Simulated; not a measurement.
# Diffusion barrier of Na in Si

How high is the barrier in Si when interstitial Na hops to an equivalent place? Supercell of 54 sites with charge +1; relaxed ends, then a climbing-image band.

Method: DFT PBE, scalar-relativistic, plane waves, PAW.

## Step 1: Starting point

The structure is cubic, space group Fd-3m (No. 227). The conventional cell has a = 5.444 Å, b = 5.444 Å, c = 5.444 Å, α = 90.00°, β = 90.00°, γ = 90.00°. Si (site symmetry -43m) is surrounded by 4 Si at 2.36 Å.

As a file:

```cif
data_structure
_symmetry_space_group_name_H-M 'Fd-3m:1'
_symmetry_Int_Tables_number 227
_cell_length_a 5.4437
_cell_length_b 5.4437
_cell_length_c 5.4437
_cell_angle_alpha 90.000
_cell_angle_beta 90.000
_cell_angle_gamma 90.000
_cell_volume 161.32
loop_
_atom_site_label
_atom_site_type_symbol
_atom_site_symmetry_multiplicity
_atom_site_Wyckoff_symbol
_atom_site_fract_x
_atom_site_fract_y
_atom_site_fract_z
_atom_site_occupancy
Si1 Si 8 a 0.25000 0.25000 0.25000 1
```

Source of the structure: the Materials Project (structure only).

## Step 2: A first look at the start

Contents of input.yaml:

```yaml
crystal:
  lattice:
    - [0.0, 2.72185119, 2.72185119]
    - [2.72185119, 0.0, 2.72185119]
    - [2.72185119, 2.72185119, 0.0]
  atoms:
    - { symbol: Si, position: [0.75, 0.75, 0.75] }
    - { symbol: Si, position: [0.5, 0.5, 0.5] }
basis:
  ecutwfc: 420
kpoints:
  mp_grid: { grid: [6, 6, 6] }
hamiltonian:
  xc: pbe
scf:
  occupations: { method: gaussian, width: 0.1 }
output:
  forces: true
  stress: true
  eigenvalues: true
```

Started as:

```
> dft run input.yaml --threads 8 --pin off --max-ram 20480MiB --backend cpu --events-out ev --progress --plain --runs-dir out
```

The log of the run, cut to the lines that bear on the results:

```text
[...]
SCF converged after 6 iterations
Free energy (F): -1271.594045 eV
[...]
E sigma→0 (E₀):  -1271.594045 eV
Fermi energy:    6.515569 eV
[...]
--- Forces (eV/Å), atoms counted from 1 ---
  atom   1  Si    -0.00000000     0.00000000     0.00000000
  atom   2  Si    -0.00000000    -0.00000000     0.00000000
[...]
--- Stress (GPa, compression-positive) ---
        1.405458      -0.000000       0.000000
       -0.000000       1.405458       0.000000
       -0.000000       0.000000       1.405458
  P = ⅓ Tr σ = 1.4055 GPa (14.055 kbar)
--- Band table (eV; the first three rows and the last of 16) ---
  k-point 0: bands = ["-5.7515", "6.1624", "6.1624", "6.1624", "8.7170", "8.7170", "8.7170", "9.4446"]
[...]
```

Wall time 0.18 s (8 threads of AMD EPYC 9R45 (Zen 5), shared host); peak memory 0.34 GiB.

From the probe: pressure 1.4 GPa, largest force 0.00 eV/Å, gap on this mesh 0.72 eV. By this gap the next run takes a mesh of 8×8×8 and a smearing of 0.02 eV.

## Step 3: The relaxation

input.yaml, as its differences from that of step 2:

```diff
@@ -11,3 +11,3 @@
 kpoints:
-  mp_grid: { grid: [6, 6, 6] }
+  mp_grid: { grid: [8, 8, 8] }
 hamiltonian:
@@ -15,3 +15,3 @@
 scf:
-  occupations: { method: gaussian, width: 0.1 }
+  occupations: { method: gaussian, width: 0.02 }
 output:
@@ -20 +20,10 @@
   eigenvalues: true
+  write_density: true
+  write_potential: true
+  elf: true
+  volumetric_format: npy
+relax:
+  adjacent_minimum: "off"
+  f_tol: 0.005
+  max_steps: 80
+  cell: { stress_tol: 0.05 }
```

Started as:

```
> dft run input.yaml --threads 8 --pin off --max-ram 20480MiB --backend cpu --events-out ev --progress --plain --runs-dir out
```

The log of the run:

```text
Warning: RAYON_NUM_THREADS=8 ignored (pool sized by the plan → 8); use --threads N
Engine: dft, x86_64-unknown-linux-gnu
Pseudopotentials: kind: paw
Pseudopotential: Si, paw, valence charge 4, recommended cutoff 420 eV (normal), Si.paw
Functional definition: PBE
  parameter kappa = 0.804
  parameter beta = 0.06672455060314922
  exchange = pbe_x(kappa = kappa, mu = beta*pi^2/3)
  correlation = pbe_c(beta = beta)
Crystal: 2 atoms, lattice volume = 40.330 Å³
Basis set: ecut = 420 eV, 749 PW (Γ), exchange–correlation on 54×54×54 points (8 copies of the dense FFT grid, shifted against one another)
Bands: 8, of which v1, the nominal top of the filled ones, is band 4 counted from 1 (3 counted from 0)
Symmetry: 48 space group operations
Space group: Fd-3m (ITA 227), of the structure as read, at distance tolerance 3.4e-5 Å
k-points: 29 of 512
Non-local potential: Si, projectors of the file, l = 0: 2, l = 1: 2, l = 2: 2
PAW form: soft (Blöchl's): semilocal exchange-correlation on the pseudo side does not see the compensation charge
PAW one-centre angular grid: Si, 110 points (default); XC on 64 Gauss nodes
Initial density: superposition of atomic densities (neutral atoms: chi_scale 0, normalization atom), corrected by the library's trained network
Initial wavefunctions: pseudopotential atomic-orbital guess
Functional: x = pbe(κ = 0.804, μ = 0.2195149727645171), c = pbe(β = 0.06672455060314922)
SCF iter   1: F=—  HF=-1271.613621 eV  |F-HF|=—  |Δ(HF+E_count)|=         —  Δρ=1.14e-3  dr2=2.88e-4  ethr=1.77e-3  ⟨swp⟩=6.2  Hψ=2108  notcnv=0
preconditioner: auto → none  [insulator: Δε(μ)=0.625 eV  Ē_g=9.448 eV  σ=0.020 eV  W_gap=1.00  n_scr=8 (ndim 8)  ℏωp=16.5 eV  f_vac=0.000  D(μ)=0.00/eV (n_scr^D=0)  ε∞_Penn≈4.1]
SCF iter   2: F=—  HF=-1271.613992 eV  |F-HF|=—  |Δ(HF+E_count)|=   3.71e-4  Δρ=4.77e-4  dr2=4.71e-5  ethr=3.60e-6  ⟨swp⟩=2.1  Hψ=603  notcnv=0
SCF iter   3: F=—  HF=-1271.614035 eV  |F-HF|=—  |Δ(HF+E_count)|=   4.24e-5  Δρ=9.18e-5  dr2=2.16e-6  ethr=5.89e-7  ⟨swp⟩=2.1  Hψ=349  notcnv=0
SCF iter   4: F=—  HF=-1271.614036 eV  |F-HF|=—  |Δ(HF+E_count)|=   1.30e-6  Δρ=1.99e-5  dr2=1.20e-7  ethr=2.70e-8  ⟨swp⟩=2.0  Hψ=348  notcnv=0
iter 5 did not close the SCF: its close was put off for the readings that it lacked (scf_convergence_deferred on its scf_iter line)
SCF iter   5: F=-1271.614036 eV  HF=-1271.614036 eV  |F-HF|=8.12e-10  |Δ(HF+E_count)|=   2.67e-8  Δρ=2.52e-6  dr2=1.16e-9  ethr=1.50e-9  ⟨swp⟩=2.0  Hψ=348  notcnv=0
SCF iter   6: F=-1271.614036 eV  HF=-1271.614036 eV  |F-HF|=4.09e-12  |Δ(HF+E_count)|=  9.22e-10  Δρ=3.10e-7  dr2=2.44e-11  ethr=1.45e-11  ⟨swp⟩=4.2  Hψ=1064  notcnv=0
SCF 1 converged in 6 iterations: F = -1271.614036 eV  dr2 = 2.44e-11
relax step   1: F+E_penalty+E_count = -1271.61403627 eV  Δ(F+E_penalty+E_count) = +0.000e0 eV  max|allowed force component| = 4.626e-18 eV/Å  Δτ_max = 0.0000 Å  P = +1.343 GPa  Ω = 40.330 Å³  (6 SCF iters, dr2 threshold 1.00e-7 eV, accepted)
Crystal: 2 atoms, lattice volume = 40.778 Å³
Basis set: ecut = 420 eV, 821 PW (Γ), exchange–correlation on 54×54×54 points (8 copies of the dense FFT grid, shifted against one another)
Initial density: handed on by an earlier stage of this run
Initial wavefunctions: those handed on with the density
iter 1 solved again at ethr=2.76e-6 eV; its pass at ethr=3.10e-3 eV (dr2=2.21e-4 eV) is discarded
SCF iter   1: F=—  HF=-1271.616351 eV  |F-HF|=—  |Δ(HF+E_count)|=         —  Δρ=6.30e-4  dr2=2.28e-4  ethr=2.76e-6  ⟨swp⟩=2.7  Hψ=2163  notcnv=0
preconditioner: auto → none  [insulator: Δε(μ)=0.638 eV  Ē_g=9.393 eV  σ=0.020 eV  W_gap=1.00  n_scr=8 (ndim 8)  ℏωp=16.4 eV  f_vac=0.000  D(μ)=0.00/eV (n_scr^D=0)  ε∞_Penn≈4.1]
SCF iter   2: F=—  HF=-1271.616293 eV  |F-HF|=—  |Δ(HF+E_count)|=   5.83e-5  Δρ=2.52e-4  dr2=3.25e-5  ethr=2.76e-6  ⟨swp⟩=1.3  Hψ=254  notcnv=0
SCF iter   3: F=—  HF=-1271.616284 eV  |F-HF|=—  |Δ(HF+E_count)|=   8.95e-6  Δρ=2.76e-5  dr2=2.29e-7  ethr=4.06e-7  ⟨swp⟩=2.1  Hψ=348  notcnv=0
SCF iter   4: F=-1271.616284 eV  HF=-1271.616284 eV  |F-HF|=5.56e-9  |Δ(HF+E_count)|=   2.34e-7  Δρ=2.83e-6  dr2=2.47e-9  ethr=2.50e-9  ⟨swp⟩=9.0  Hψ=1680  notcnv=0
SCF 2 converged in 4 iterations: F = -1271.616284 eV  dr2 = 2.47e-9
relax step   2: F+E_penalty+E_count = -1271.61628412 eV  Δ(F+E_penalty+E_count) = -2.248e-3 eV  max|allowed force component| = 9.021e-17 eV/Å  Δτ_max = 0.0000 Å  P = +0.318 GPa  Ω = 40.778 Å³  energy of the carried Pulay correction = -6.220e-5 eV  (4 SCF iters, dr2 threshold 2.00e-7 eV, accepted)
Crystal: 2 atoms, lattice volume = 40.919 Å³
iter 1 solved again at ethr=2.67e-7 eV; its pass at ethr=3.10e-3 eV (dr2=2.14e-5 eV) is discarded
SCF iter   1: F=—  HF=-1271.616418 eV  |F-HF|=—  |Δ(HF+E_count)|=         —  Δρ=1.95e-4  dr2=2.21e-5  ethr=2.67e-7  ⟨swp⟩=2.2  Hψ=2114  notcnv=0
preconditioner: auto → none  [insulator: Δε(μ)=0.647 eV  Ē_g=9.377 eV  σ=0.020 eV  W_gap=1.00  n_scr=8 (ndim 8)  ℏωp=16.4 eV  f_vac=0.000  D(μ)=0.00/eV (n_scr^D=0)  ε∞_Penn≈4.1]
SCF iter   2: F=—  HF=-1271.616408 eV  |F-HF|=—  |Δ(HF+E_count)|=   9.73e-6  Δρ=7.88e-5  dr2=3.20e-6  ethr=2.67e-7  ⟨swp⟩=1.3  Hψ=254  notcnv=0
SCF iter   3: F=-1271.616408 eV  HF=-1271.616408 eV  |F-HF|=2.12e-8  |Δ(HF+E_count)|=   4.99e-7  Δρ=8.73e-6  dr2=2.27e-8  ethr=2.50e-9  ⟨swp⟩=6.4  Hψ=1355  notcnv=0
SCF 3 converged in 3 iterations: F = -1271.616408 eV  dr2 = 2.27e-8
relax step   3: F+E_penalty+E_count = -1271.61640766 eV  Δ(F+E_penalty+E_count) = -1.235e-4 eV  max|allowed force component| = 8.327e-17 eV/Å  Δτ_max = 0.0000 Å  P = +0.007 GPa  Ω = 40.919 Å³  energy of the carried Pulay correction = -8.164e-5 eV  (3 SCF iters, dr2 threshold 2.00e-7 eV, accepted)
Initial wavefunctions: pseudopotential atomic-orbital guess (no wavefunctions were taken with the density)
iter 1 solved again at ethr=1.03e-7 eV; its pass at ethr=3.10e-3 eV (dr2=8.23e-6 eV) is discarded
SCF iter   1: F=—  HF=-1271.616503 eV  |F-HF|=—  |Δ(HF+E_count)|=         —  Δρ=1.30e-5  dr2=2.64e-8  ethr=1.03e-7  ⟨swp⟩=3.0  Hψ=2827  notcnv=0
preconditioner: auto → none  [insulator: Δε(μ)=0.649 eV  Ē_g=9.378 eV  σ=0.020 eV  W_gap=1.00  n_scr=8 (ndim 8)  ℏωp=16.4 eV  f_vac=0.000  D(μ)=0.00/eV (n_scr^D=0)  ε∞_Penn≈4.1]
SCF iter   2: F=—  HF=-1271.616497 eV  |F-HF|=—  |Δ(HF+E_count)|=   6.49e-6  Δρ=6.67e-6  dr2=7.32e-9  ethr=3.30e-10  ⟨swp⟩=2.4  Hψ=350  notcnv=0
SCF iter   3: F=—  HF=-1271.616497 eV  |F-HF|=—  |Δ(HF+E_count)|=   4.26e-8  Δρ=4.48e-7  dr2=5.13e-11  ethr=9.15e-11  ⟨swp⟩=2.0  Hψ=347  notcnv=0
SCF iter   4: F=-1271.616497 eV  HF=-1271.616497 eV  |F-HF|=9.55e-12  |Δ(HF+E_count)|=  3.64e-11  Δρ=1.51e-7  dr2=3.59e-12  ethr=1.00e-12  ⟨swp⟩=5.9  Hψ=918  notcnv=0
SCF 4 converged in 4 iterations: F = -1271.616497 eV  dr2 = 3.59e-12
relax step   4: F+E_penalty+E_count = -1271.61649663 eV  Δ(F+E_penalty+E_count) = -8.897e-5 eV  max|allowed force component| = 1.342e-16 eV/Å  Δτ_max = 0.0000 Å  P = +0.012 GPa  Ω = 40.919 Å³  stress off target by 1.15e-2 GPa  SCF on the basis re-selected at this cell (its energy is not comparable with the rows above)  (4 SCF iters)
basis re-selected at this cell: Δ(F+E_penalty+E_count) = -8.897e-5 eV, ΔP = +0.004 GPa vs the last step (what re-selecting the basis moved, of the pressure what is left beyond the Pulay correction that the steps carried, after the strain that the cell walked since its last selection, with what the two solves' SCF thresholds leave and, on support functions, any second-order correction that the steps lacked; it is no measure of the basis error at this ecutwfc). This SCF's stress stands 1.15e-2 GPa from its target on what of the cell is left free (relax.cell.stress_tol is 5.00e-2 GPa) and its largest allowed force component is 1.34e-16 eV/Å (relax.f_tol is 5.00e-3 eV/Å): within both
SCF converged after 4 iterations
Free energy (F): -1271.616497 eV
Harris-Foulkes:  -1271.616497 eV  (|F-HF|=9.55e-12)
Internal energy: -1271.616497 eV  (E = F + TS)
E sigma→0 (E₀):  -1271.616497 eV
Fermi energy:    6.329239 eV
--- Per-component energies (eV) ---
  E_band       = 8.031160
  E_kinetic    = 80.156527
  E_local      = -56.161366  (includes V_loc(G=0)·N_el)
  E_nonlocal   = 51.743674
  E_hartree    = 15.187325
  E_xc         = -110.122673
  E_vxc        = -93.154806  (∫ρ·V_xc dr)
  E_paw        = -1025.533991  (= ΣΔE_a)
  E_vpaw       = -4.927528  (= ΣTr[D̂ρ^β])
  E_aug_tail   = 0.000013  (compensation charges beyond the density's cutoff)
  E_ewald      = -226.886004
  E_smearing   = -0.000000  (= −TS)
  E_closure    = 0.000000  (closes the sum)
  Σ components = -1271.616497   (vs F -1271.616497, Δ=0.00e0)
--- Forces (eV/Å), atoms counted from 1 ---
  atom   1  Si     0.00000000     0.00000000     0.00000000
  atom   2  Si    -0.00000000    -0.00000000    -0.00000000
  max |Σ_I F_I| component: 9.25e-18 eV/Å
--- Stress (GPa, compression-positive) ---
        0.011542       0.000000       0.000000
       -0.000000       0.011542      -0.000000
       -0.000000      -0.000000       0.011542
  P = ⅓ Tr σ = 0.0115 GPa (0.115 kbar)
--- Band table (eV; the first three rows and the last of 29) ---
  k-point 0: bands = ["-5.8086", "6.0052", "6.0052", "6.0052", "8.5564", "8.5564", "8.5564", "9.1216"]
  k-point 1: bands = ["-5.6083", "4.4126", "5.7223", "5.7223", "8.4404", "8.9720", "8.9720", "10.5251"]
  k-point 2: bands = ["-5.0242", "2.1175", "5.2593", "5.2593", "7.9566", "9.4903", "9.4903", "12.7442"]
  k-point 28: bands = ["-1.5884", "-1.5884", "2.2449", "2.2449", "10.2743", "10.2743", "10.9285", "10.9285"]
--- Relaxed structure (3 steps of the walk, 3 accepted, 1 SCFs on fresh bases) ---
  F+E_penalty+E_count = -1271.61649663 eV   max|allowed force component| = 1.342e-16 eV/Å   (the final SCF, on the basis selected at the relaxed cell)
  cell:  # Å, volume = 40.9189 Å³
    - [1.5286116098686767e-34, 2.7350468774176, 2.7350468774176]
    - [2.7350468774176, 4.8406034312508105e-34, 2.7350468774176]
    - [2.7350468774176, 2.7350468774176, 2.675070317270185e-34]
  atoms:
    - { symbol: Si, position: [0.75, 0.75, 0.75] }
    - { symbol: Si, position: [0.5, 0.5, 0.5] }
```

It took 0.53 s on 8 threads of AMD EPYC 9R45 (Zen 5), shared host; peak memory 0.39 GiB.

Relaxation path:

```
step  E - E(step 1) (eV/cell)  largest force component (eV/Å)  pressure (GPa)  volume (Å³)
   1                   0.0000                          0.0000            1.34        40.33
   2                  -0.0022                          0.0000            0.32        40.78
   3                  -0.0024                          0.0000            0.01        40.92
   4                  -0.0025                          0.0000            0.01        40.92
```

Step 1 is the start. Step 4 repeats the geometry before it on a plane-wave basis chosen anew for that cell, so its energy need not be comparable with the rows above.

Lengths and angles in the start's conventional setting:

|  | before | after | change |
| --- | --- | --- | --- |
| a (Å) | 5.444 | 5.470 | +0.5 % |
| b (Å) | 5.444 | 5.470 | +0.5 % |
| c (Å) | 5.444 | 5.470 | +0.5 % |
| volume (Å³/atom) | 20.16 | 20.46 | +1.5 % |
| shortest distance (Å) | 2.357 | 2.369 | +0.5 % |
| space group (0.01 Å) | Fd-3m | Fd-3m | same |

The run keeps the 48 symmetry operations of the start, so it could not have lowered the symmetry.

The maps below are laid out on this run's own conventional cell (a, b, c = 5.470, 5.470, 5.470 Å).

Density in a lattice plane of the grid's cell (edges 5.47 and 5.47 Å, at 0.000 of the third edge), which holds Si.

Ten even steps from ' ' (0.02 e/Å³) to '@' (0.39 e/Å³):
```
        ..::--**%%@@##==::==##@@%%**--::..      
        ..::--++%%@@@@%%##%%@@@@%%++--::..      
    ....::::--++##%%@@@@@@@@@@%%##++--::::....  
..::::::::----==++**************++==----::::::::
------------------------------------------------
********++==----::::::::..::::::::----==++******
@@@@@@%%##++--::::....      ....::::--++##%%@@@@
##%%@@@@%%++--::..              ..::--++%%@@@@%%
::==##@@%%**--::..              ..::--**%%@@##==
  ::++%%%%**--::..              ..::--**%%%%++::
::==##@@%%**--::..              ..::--**%%@@##==
##%%@@@@%%++--::..              ..::--++%%@@@@%%
@@@@@@%%##++--::::....      ....::::--++##%%@@@@
********++==----::::::::..::::::::----==++******
------------------------------------------------
..::::::::----==++**************++==----::::::::
    ....::::--++##%%@@@@@@@@@@%%##++--::::....  
        ..::--++%%@@@@%%##%%@@@@%%++--::..      
        ..::--**%%@@##==::==##@@%%**--::..      
        ..::--**%%%%++::  ::++%%%%**--::..      
```
Columns run along the first of these edges and rows up along the second, over one cell in 24 and 20 even steps from the bottom left corner. Atoms in the plane (fractional): Si at (0.00, 0.50), Si at (0.50, 1.00).

ELF in the same plane.

Values, 12 rows by 12 columns:
```
0.03 0.05 0.18 0.53 0.75 0.55 0.30 0.55 0.75 0.53 0.18 0.05
0.14 0.18 0.29 0.53 0.75 0.75 0.64 0.75 0.75 0.53 0.29 0.18
0.47 0.53 0.53 0.47 0.53 0.53 0.47 0.53 0.53 0.47 0.53 0.53
0.64 0.75 0.75 0.53 0.29 0.18 0.14 0.18 0.29 0.53 0.75 0.75
0.30 0.55 0.75 0.53 0.18 0.05 0.03 0.05 0.18 0.53 0.75 0.55
0.54 0.30 0.64 0.47 0.14 0.03 0.01 0.03 0.14 0.47 0.64 0.30
0.30 0.55 0.75 0.53 0.18 0.05 0.03 0.05 0.18 0.53 0.75 0.55
0.64 0.75 0.75 0.53 0.29 0.18 0.14 0.18 0.29 0.53 0.75 0.75
0.47 0.53 0.53 0.47 0.53 0.53 0.47 0.53 0.53 0.47 0.53 0.53
0.14 0.18 0.29 0.53 0.75 0.75 0.64 0.75 0.75 0.53 0.29 0.18
0.03 0.05 0.18 0.53 0.75 0.55 0.30 0.55 0.75 0.53 0.18 0.05
0.01 0.03 0.14 0.47 0.64 0.30 0.54 0.30 0.64 0.47 0.14 0.03
```
Columns run along the first of these edges and rows up along the second, over one cell in 12 and 12 even steps from the bottom left corner. Atoms in the plane (fractional): Si at (0.00, 0.50), Si at (0.50, 1.00).

Both are smooth fields of the valence electrons: close to the nuclei they are not physical.

Outside the cores ELF peaks at 0.95 on the Si–Si line, 1.0 Å from Si.

## Step 4: Relaxing the first end

The supercell's rows are 3 0 -3; 0 0 -3; 0 3 -3 in vectors of the relaxed cell. Atom 55 is the Na that will move.

Contents of input.yaml:

```yaml
crystal:
  lattice:
    - [-8.2051406323, 0.0, 8.2051406323]
    - [-8.2051406323, -8.2051406323, 0.0]
    - [0.0, -8.2051406323, 8.2051406323]
  atoms:
    - { symbol: Si, position: [0.25, 0.9166666667, 0.25] }
    - { symbol: Si, position: [0.25, 0.5833333333, 0.25] }
    - { symbol: Si, position: [0.25, 0.25, 0.25] }
    - { symbol: Si, position: [0.25, 0.9166666667, 0.5833333333] }
    - { symbol: Si, position: [0.25, 0.5833333333, 0.5833333333] }
    - { symbol: Si, position: [0.25, 0.25, 0.5833333333] }
    - { symbol: Si, position: [0.25, 0.9166666667, 0.9166666667] }
    - { symbol: Si, position: [0.25, 0.5833333333, 0.9166666667] }
    - { symbol: Si, position: [0.25, 0.25, 0.9166666667] }
    - { symbol: Si, position: [0.5833333333, 0.9166666667, 0.25] }
    - { symbol: Si, position: [0.5833333333, 0.5833333333, 0.25] }
    - { symbol: Si, position: [0.5833333333, 0.25, 0.25] }
    - { symbol: Si, position: [0.5833333333, 0.9166666667, 0.5833333333] }
    - { symbol: Si, position: [0.5833333333, 0.5833333333, 0.5833333333] }
    - { symbol: Si, position: [0.5833333333, 0.25, 0.5833333333] }
    - { symbol: Si, position: [0.5833333333, 0.9166666667, 0.9166666667] }
    - { symbol: Si, position: [0.5833333333, 0.5833333333, 0.9166666667] }
    - { symbol: Si, position: [0.5833333333, 0.25, 0.9166666667] }
    - { symbol: Si, position: [0.9166666667, 0.9166666667, 0.25] }
    - { symbol: Si, position: [0.9166666667, 0.5833333333, 0.25] }
    - { symbol: Si, position: [0.9166666667, 0.25, 0.25] }
    - { symbol: Si, position: [0.9166666667, 0.9166666667, 0.5833333333] }
    - { symbol: Si, position: [0.9166666667, 0.5833333333, 0.5833333333] }
    - { symbol: Si, position: [0.9166666667, 0.25, 0.5833333333] }
    - { symbol: Si, position: [0.9166666667, 0.9166666667, 0.9166666667] }
    - { symbol: Si, position: [0.9166666667, 0.5833333333, 0.9166666667] }
    - { symbol: Si, position: [0.9166666667, 0.25, 0.9166666667] }
    - { symbol: Si, position: [0.1666666667, 0.1666666667, 0.1666666667] }
    - { symbol: Si, position: [0.1666666667, 0.8333333333, 0.1666666667] }
    - { symbol: Si, position: [0.1666666667, 0.5, 0.1666666667] }
    - { symbol: Si, position: [0.1666666667, 0.1666666667, 0.5] }
    - { symbol: Si, position: [0.1666666667, 0.8333333333, 0.5] }
    - { symbol: Si, position: [0.1666666667, 0.5, 0.5] }
    - { symbol: Si, position: [0.1666666667, 0.1666666667, 0.8333333333] }
    - { symbol: Si, position: [0.1666666667, 0.8333333333, 0.8333333333] }
    - { symbol: Si, position: [0.1666666667, 0.5, 0.8333333333] }
    - { symbol: Si, position: [0.5, 0.1666666667, 0.1666666667] }
    - { symbol: Si, position: [0.5, 0.8333333333, 0.1666666667] }
    - { symbol: Si, position: [0.5, 0.5, 0.1666666667] }
    - { symbol: Si, position: [0.5, 0.1666666667, 0.5] }
    - { symbol: Si, position: [0.5, 0.8333333333, 0.5] }
    - { symbol: Si, position: [0.5, 0.5, 0.5] }
    - { symbol: Si, position: [0.5, 0.1666666667, 0.8333333333] }
    - { symbol: Si, position: [0.5, 0.8333333333, 0.8333333333] }
    - { symbol: Si, position: [0.5, 0.5, 0.8333333333] }
    - { symbol: Si, position: [0.8333333333, 0.1666666667, 0.1666666667] }
    - { symbol: Si, position: [0.8333333333, 0.8333333333, 0.1666666667] }
    - { symbol: Si, position: [0.8333333333, 0.5, 0.1666666667] }
    - { symbol: Si, position: [0.8333333333, 0.1666666667, 0.5] }
    - { symbol: Si, position: [0.8333333333, 0.8333333333, 0.5] }
    - { symbol: Si, position: [0.8333333333, 0.5, 0.5] }
    - { symbol: Si, position: [0.8333333333, 0.1666666667, 0.8333333333] }
    - { symbol: Si, position: [0.8333333333, 0.8333333333, 0.8333333333] }
    - { symbol: Si, position: [0.8333333333, 0.5, 0.8333333333] }
    - { symbol: Na, position: [-0.0103527435, -0.0061298571, 0.0106727396] }
total_charge: 1
basis:
  ecutwfc: 420
  xc_grid: 2
kpoints:
  mp_grid: { grid: [2, 2, 2], shift: [0.0, 0.0, 0.0] }
hamiltonian:
  xc: pbe
scf:
  occupations: { method: gaussian, width: 0.02 }
output:
  forces: true
  stress: false
  eigenvalues: true
relax:
  adjacent_minimum: "off"
  f_tol: 0.02
  max_steps: 60
```

Started as:

```
> dft run input.yaml --threads 8 --pin off --max-ram 20480MiB --backend cpu --events-out ev --progress --plain --runs-dir out
```

The log of the run, cut to the lines that bear on the results:

```text
Warning: RAYON_NUM_THREADS=8 ignored (pool sized by the plan → 8); use --threads N
[...]
[... 2 set-up lines as earlier in the session ...]
Pseudopotential: Na, paw, valence charge 9, recommended cutoff 420 eV (normal), Na.paw
[... 1 set-up line as earlier in the session ...]
[...]
Crystal: 55 atoms, lattice volume = 1104.811 Å³
[...]
--- Forces (eV/Å), atoms counted from 1 ---
  atom   1  Si     0.00329854    -0.00399877     0.00072099
  atom   2  Si     0.00264196    -0.00350200     0.00050835
  atom   3  Si     0.00158715    -0.00033105    -0.00051640
  atom   4  Si     0.00322417     0.00083608    -0.00309585
  atom   5  Si     0.00017341     0.00031357     0.00059772
  atom   6  Si    -0.00179407    -0.00192581     0.00015799
  atom   7  Si    -0.00004757     0.00145217     0.00186540
  atom   8  Si     0.00153726     0.00079578    -0.00351821
[...]
--- Band table (eV; the first three rows and the last of 8) ---
```

[end of part 1 of 2]
